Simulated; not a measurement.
**Single run: K**

input.yaml:

```yaml
crystal:
  lattice:
    - [-2.562954, 2.562954, 2.562954]
    - [2.562954, -2.562954, 2.562954]
    - [2.562954, 2.562954, -2.562954]
  atoms:
    - { symbol: K, position: [0.0, 0.0, 0.0] }
  symmetry: { tolerance: 0.0003 }
kpoints:
  mp_grid: { grid: [5, 5, 5], shift: [0, 0, 0] }
magnetization:
  spin_polarized: false
scf:
  occupations: { method: gaussian, width: 0.0557 }
  max_iter: 75
hamiltonian:
  pseudopotentials: { kind: paw }
  xc: pbe
basis:
  ecutwfc: 420
output:
  forces: true
  stress: true
  eigenvalues: true
total_charge: 10
```

The command:

```bash
dft run input.yaml --threads 1 --pin off --max-ram 2560MiB --backend cpu --events-out ev --progress --plain --runs-dir out
```

Origin of the cell: a known structure type with other elements, at an estimated volume, so it need not be a known compound.

Output:

```
Error: inconsistent input (total_charge): 10 leaves -1.000 electrons of the 9 valence electrons — a charged cell must keep at least one electron
```

**Question.** What is wrong with this input?

**Answer.** It holds a charge that the system can't hold: `total_charge` typed as 10. The input was rejected before any iteration.

The run behind this lasted 0.04 s of wall time on one thread (processor not recorded). The program was a development build.
